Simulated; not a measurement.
# RbLuS2 in the NaFeO2-type structure, explained

**The experiment.** The Crystallography Open Database holds a measured cell of trigonal RbLuS2 (space group R-3m) at 293 K (1996): a, c = 3.991, 22.838 Å, 26.25 Å³/atom.

The computed numbers are results of PBEsol, scalar-relativistic (no spin polarisation) in a plane-wave PAW code at 420 eV, Γ-centred 10×10×10 mesh, 0.05 eV Gaussian smearing. The datasets are the program's generated set soft_2.

The start was a prototype's sites filled with these elements; the Crystallography Open Database holds the compound in this structure.

The relaxed structure (symmetry read at 0.01 Å). The structure is trigonal, space group R-3m (No. 166). Conventional cell: a = 3.932 Å, b = 3.932 Å, c = 22.634 Å, α = 90.00°, β = 90.00°, γ = 120.00°. Rb (site symmetry -3m) is surrounded by 6 S at 3.26 Å. Around Lu (site symmetry -3m) lie 6 S at 2.69 Å. S (site symmetry 3m) has 3 Lu at 2.69 Å as nearest neighbours. (Neighbours are counted to 15 % beyond the shortest distance.)

Results at this level of theory:

```
Volume                                                : 25.26 Å³/atom
Band gap                                              : 2.07 eV
Smallest direct gap                                   : 2.92 eV
f electrons (orthogonalised atomic orbitals)          : Lu 13.99
Formation energy from the elements (0 K, uncorrected) : -1.86 eV/atom
Bulk modulus (Birch–Murnaghan)                        : 48 GPa
Pressure derivative B0′                               : 4.5
```

Formal charges Rb⁺, Lu³⁺, S²⁻ balance and leave closed shells on every ion, so a band insulator is expected, and the gap is 2.07 eV.

Problem. What kind of gap is it?

Solution. It is indirect: 2.07 eV, against 2.92 eV for the smallest direct gap. Within 0.6 eV of the edges the projected states are 93 % S 3p at the top of the valence band and 78 % Lu 5d at the bottom of the conduction band. Crossing the gap moves an electron from the anion's filled p shell to the metal's empty orbitals, as in polar semiconductors.

Problem. What fixes the bond lengths?

Solution. Shannon's ionic radii give a check on the bond lengths: Rb⁺ with 6 neighbours 1.52 Å + S²⁻ 1.84 Å = 3.36 Å against a computed mean of 3.26 Å; Lu³⁺ with 6 neighbours 0.86 Å + S²⁻ 1.84 Å = 2.70 Å against a computed mean of 2.69 Å. The largest miss is -3 %; bonds shorter than the sum are usual where the bond is partly covalent, as with large, soft anions.

Problem. How stiff is it, in energy terms?

Solution. B0·V0 = 48.4 GPa × 25.26 Å³ = 7.64 eV/atom sets the scale: near the minimum ΔE ≈ ½ B0 V0 x², with x = V/V0 − 1, and a pressure of 0.5 GPa squeezes the volume by about 1 %. At the ends of the curve: x = −4.0 % predicts 6.2 meV/atom and the run gives 6.7; x = +4.0 % predicts 6.0 meV/atom and the run gives 5.6. Compression costs more and expansion less than the parabola says, since the crystal stiffens as it shrinks; B0′ measures that.

**Comparison.** The computed cell (3.932, 22.634 Å, 25.26 Å³/atom) differs from the database's by −3.8 % in volume, about −1.3 % in length. That is a large miss for PBEsol, or the entry is off.

Semilocal functionals underestimate band gaps, commonly by a third or more. No spin–orbit coupling, a notable omission for heavy elements.

Wall time of the runs with 4 atoms in the input, where recorded: PBEsol fixed-volume relaxation (4 runs), 23 to 25 s each; PBEsol single point, 24 s. They ran on 4 threads (processor not recorded). This isn't a like-for-like benchmark. The program was a development build.
